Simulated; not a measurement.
Free-standing sheet of GdSBr, relaxed with PBE+U+D3(BJ):

```
CELL_PARAMETERS angstrom
4.09890 0.00000 0.00000
-2.04945 3.54976 0.00000
0.00000 0.00000 32.00000
ATOMIC_POSITIONS crystal
Gd 0.00000 0.00000 0.50680
S 0.33333 0.66667 0.54451
Br 0.66667 0.33333 0.44869
```

All runs: unnamed code, plane waves and PAW. First level: PBE+U+D3(BJ), scalar-relativistic. Settings: cutoff 420 eV, Γ-centred mesh 6×6×1 on the computed 3-atom cell, Gaussian smearing of 0.02 eV; U_eff Gd 6.00 eV on the f shells (Löwdin-orthogonalised atomic orbitals); collinear spin with starting moments 7.7 0.0 0.0 μB. No periodic images along c.

| Quantity | Value |
| --- | --- |
| Band gap on the sampled k points | 3.47 eV |
| Least direct gap | 3.51 eV |
| Ionisation potential from the Kohn-Sham band edge | 7.45 eV (top face), 6.76 eV (bottom face) |
| Electron affinity from the Kohn-Sham band edge | 3.98 eV (top face), 3.29 eV (bottom face) |
| Moment | 7.00 μB per cell |

(1) What does PBE+U+D3(BJ) with spin-orbit coupling give at the same atoms (6×6×1 mesh, 420 eV, moments along c)?

The easy axis wasn't searched, and levels with spin-orbit coupling depend on the moments' direction.

The sheet is a generated trial structure of the 1T type, which may not exist.

## Answers

(1) Band gap on the sampled k points 3.45 eV; least direct gap 3.50 eV; ionisation potential from the Kohn-Sham band edge 7.43 eV (top face), 6.74 eV (bottom face); electron affinity from the Kohn-Sham band edge 3.98 eV (top face), 3.28 eV (bottom face).

Wall time of the runs with 3 atoms in the input: PBE+U+D3(BJ) single point, 37 s; PBE+U+D3(BJ) single point with spin-orbit coupling, 2.8 min. They ran on 4 threads of Arm Neoverse V1. Launch command: `dft run input.yaml --threads 4 --pin off --max-ram 10240MiB --backend cpu --events-out ev --progress --plain --runs-dir out`. The times give a sense of scale, and aren't a controlled comparison. The hosts were shared, and the program was a development build.
